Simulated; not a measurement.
Method: DFT PBE, scalar-relativistic, plane waves, PAW. All cells share a 420 eV cutoff and Γ-centred k meshes spaced about 0.3 Å⁻¹ or finer (0.25 for metals, 2π included). No spin polarisation in the final relaxations.

Temperature and zero-point effects are left out. All come from trial cells, and lower structures may exist.

Question: Order these relaxed structures of Sn2Ge by energy, lowest first, with the energy over the lowest of them.
A.

```xyz
3
Lattice="3.0308 0.0000 0.0000 0.0000 3.0308 0.0000 0.0000 0.0000 8.7064" Properties=species:S:1:pos:R:3 pbc="T T T"
Sn    1.5154    1.5154    2.7990
Sn    1.5154    1.5154    5.9074
Ge    1.5154    1.5154    0.0000
```

B.

```xyz
6
Lattice="4.5111 0.0000 0.0000 -2.2555 3.9067 0.0000 0.0000 0.0000 11.0908" Properties=species:S:1:pos:R:3 pbc="T T T"
Sn    0.0000    0.0000    9.6619
Sn    0.0000    2.6045    8.5767
Sn    0.0000    0.0000    1.4289
Sn    2.2555    1.3022    2.5140
Ge    0.0000    2.6045    5.8781
Ge    2.2555    1.3022    5.2127
```

C.

```xyz
6
Lattice="-2.8230 2.8230 4.7604 2.8230 -2.8230 4.7604 2.8230 2.8230 -4.7604" Properties=species:S:1:pos:R:3 pbc="T T T"
Sn    2.8230    0.0000    4.1542
Sn    2.8230    0.0000    0.6061
Sn    0.0000    0.0000    6.5344
Sn    0.0000    0.0000    2.9863
Ge    0.0000    0.0000    0.0000
Ge    0.0000    2.8230    2.3802
```

D.

```xyz
6
Lattice="4.4980 0.0000 0.0000 -2.2490 3.8954 0.0000 0.0000 0.0000 11.0583" Properties=species:S:1:pos:R:3 pbc="T T T"
Sn    0.0000    2.5969    8.9451
Sn    2.2490    1.2985    2.1132
Sn    0.0000    2.5969    6.0702
Sn    2.2490    1.2985    4.9881
Ge    0.0000    0.0000    9.8053
Ge    0.0000    0.0000    1.2529
```

Answer: D (0 meV/atom), B (51 meV/atom), C (76 meV/atom), A (175 meV/atom). Forms: D Sn and Ge ordered on diamond sites, P-3m1; B Sn and Ge ordered on diamond sites, P-3m1; C I4_1/amd; A P4/mmm. Counting Ge atoms around Sn (those within 1.25 times the shortest such distance or 1.15 times the sum of covalent radii; a plus sign parts nearer from farther groups; the shortest distance is added where it is long for a bond; a slash parts the counts of unlike sites): D has Sn 3/3+3 from 4.5 Å; B has Sn 1/3+3 from 4.6 Å; C has Sn 3; A has Sn 1. Even the lowest lies +0.04 eV/atom against the elements.

Cells relaxed within their symmetry can be saddle points. Some structure types and database cells were kept out of the candidates from the start, so a known form may be missing.

Time and hardware: 8 of the runs behind this (PBE cell relaxation; inputs of 3 to 6 atoms) took 19 s to 3.6 min of wall time each (median 47 s), on one thread of Intel Xeon at 2.7 GHz. Launch command: `dft run input.yaml --threads 1 --pin off --max-ram 2560MiB --backend cpu --events-out ev --progress --plain --runs-dir out`. The hosts were shared, so the times are rough. The program was a development build.
